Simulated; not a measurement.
Method: DFT PBE, scalar-relativistic, plane waves, PAW, and for the lanthanide a 4f-in-core norm-conserving potential. Settings: cutoff 630 eV, Γ-centred meshes spaced at most about 0.3 Å⁻¹, and about 0.25 Å⁻¹ or finer for metals (2π included), Gaussian smearing. No spin polarisation.

Each guess is relaxed in cell and atoms at zero pressure, on a coarse mesh first where it starts far from rest and then on a converged one. The steps can't lower the symmetry of the start, but it can rise. Energies are static (0 K, no zero-point motion).

Two unrelaxed guesses for RbDyH₄:

Guess 1.

```xyz
6
Lattice="2.6390 -3.1209 0.0000 2.6390 3.1209 0.0000 0.0000 0.0000 5.2734" Properties=species:S:1:pos:R:3 pbc="T T T"
Rb    0.0000    0.0000    0.0000
Dy    2.6390    0.0000    2.6367
H     2.6390   -0.6309    0.0000
H     2.6390    2.4942    2.6367
H     2.6390   -2.4942    2.6367
H     2.6390    0.6309    0.0000
```

Guess 2.

```xyz
6
Lattice="0.0000 3.6216 3.6216 3.6216 0.0000 3.6216 3.6216 3.6216 0.0000" Properties=species:S:1:pos:R:3 pbc="T T T"
Rb    1.8108    1.8108    1.8108
Dy    0.0000    0.0000    0.0000
H     2.7232    4.5200    2.7232
H     2.7232    2.7232    4.5200
H     4.5200    4.5200    4.5200
H     4.5200    2.7232    2.7232
```

Question: Where do they end, and which end is lower?

Answer: Guess 1 ends lower, by 0.61 eV/atom. Guess 1: Cmmm at 14.5 Å³/atom → Cmmm at 12.9 Å³/atom; Guess 2: F-43m at 15.8 Å³/atom → F-43m at 12.1 Å³/atom. Counting H atoms around Dy and Rb (those within 1.25 times the shortest such distance or 1.15 times the sum of covalent radii, 1.27 where that leaves under three; a plus sign parts nearer from farther groups), the end of guess 1 has Rb 10, Dy 6+4 and the end of guess 2 has Rb 12, Dy 12. End of guess 1. Conventional cell: a = 4.903 Å, b = 7.097 Å, c = 4.462 Å. Around Rb lie 10 H at 2.56–2.64 Å, 4 Dy at 3.31 Å, 8 H at 4.03 Å and 4 Dy at 4.19 Å; Dy is surrounded by 2 H at 2.29 Å, 4 H at 2.44 Å, 4 H at 2.76 Å, 4 Rb at 3.31 Å, 4 Rb at 4.19 Å and 8 H at 4.19 Å; H on its first site has 1 H at 1.96 Å, 2 Dy at 2.44 Å, 3 Rb at 2.57–2.64 Å and 2 H at 2.59 Å; 1 more site not described. End of guess 2. Conventional cell: a = 6.624 Å. Rb is surrounded by 12 H at 2.76 Å and 4 Dy at 2.87 Å; Dy is surrounded by 12 H at 2.73 Å and 4 Rb at 2.87 Å; H is surrounded by 3 H at 2.22 Å, 3 H at 2.46 Å, 3 Dy at 2.73 Å and 3 Rb at 2.76 Å.

Ends held by symmetry can be saddle points. Even the lowest of the cells shown lies +0.05 eV/atom against the elements. With hydrogen, zero-point motion can shift such differences by 10 meV/atom or more. Some types were kept out of the candidates beforehand, so the set may lack a known form.

The lanthanide is trivalent by construction, without f bands, f moments or other valences. The reference runs of the other elements, and any phases without the lanthanide, used 420 eV, which shifts energies against them by under 10 meV/atom. The lanthanide's reference is the lowest of its hcp, dhcp and fcc cells.
